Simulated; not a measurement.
This trial cell of NbAl2N3 was written down by chemical analogy (Immm, No. 71). Its size is a guess.

Space group Immm (No. 71). a = 3.159 Å, b = 4.472 Å, c = 9.478 Å, α = 90.00°, β = 90.00°, γ = 90.00°
| atom | site | symmetry | x | y | z |
| --- | --- | --- | --- | --- | --- |
| Al | 4i | mm2 | 0.0000 | 0.0000 | 0.6667 |
| Nb | 2a | mmm | 0.0000 | 0.0000 | 0.0000 |
| N | 4j | mm2 | 0.5000 | 0.0000 | 0.8333 |
| N | 2d | mmm | 0.0000 | 0.5000 | 0.0000 |

These are results of an electronic-structure code, DFT PBE, scalar-relativistic, plane waves, PAW, not measurements. Cutoff 420 eV, Gaussian smearing, Γ-centred meshes. Cell and atoms relax first on a coarse mesh, the cell is then made exact in the group found at 0.06 to 0.08 Å, and last on a converged mesh; the steps can't lower the symmetry of their start. No spin polarisation.

A guess keeps its type if space group and coordination stay and the shape of the cell changes little (axis ratios within about 15 %, angles within 6°); the volume may change.

Question: Does it keep its structure type, or change into something else?

Answer: It keeps its type. The symmetry stays Immm (No. 71). The volume per atom shrinks by 15.5 %, from 11.2 to 9.4 Å³. The shortest distance goes from 2.23 Å (Al–N and Nb–N) to 1.97 Å (Al–N). Counting neighbours within 15 % of an atom's shortest distance, the start has Al 6, N 6, Nb 6 and the end Al 6, N 6, Nb 6.

The last run used a 12×12×12 mesh for its 6-atom cell and Gaussian smearing of 0.10 eV. Symmetry constrained the relaxation, so the result can be a saddle point. Another cell of the same search, in P-3m1, lies 166 meV/atom lower, so this cell isn't the stable form at this level.

Wall-clock times with 6 atoms in the input, where recorded: PBE single point, 20 s; PBE cell relaxation (3 runs), 26 s to 4.2 min each. They ran on one thread of AMD EPYC (Zen 3). Launch command: `dft run input.yaml --threads 1 --pin off --max-ram 2560MiB --backend cpu --events-out ev --progress --plain --runs-dir out`. Each time covers all that its run computed. The hosts were shared with other jobs. The program was a development build.
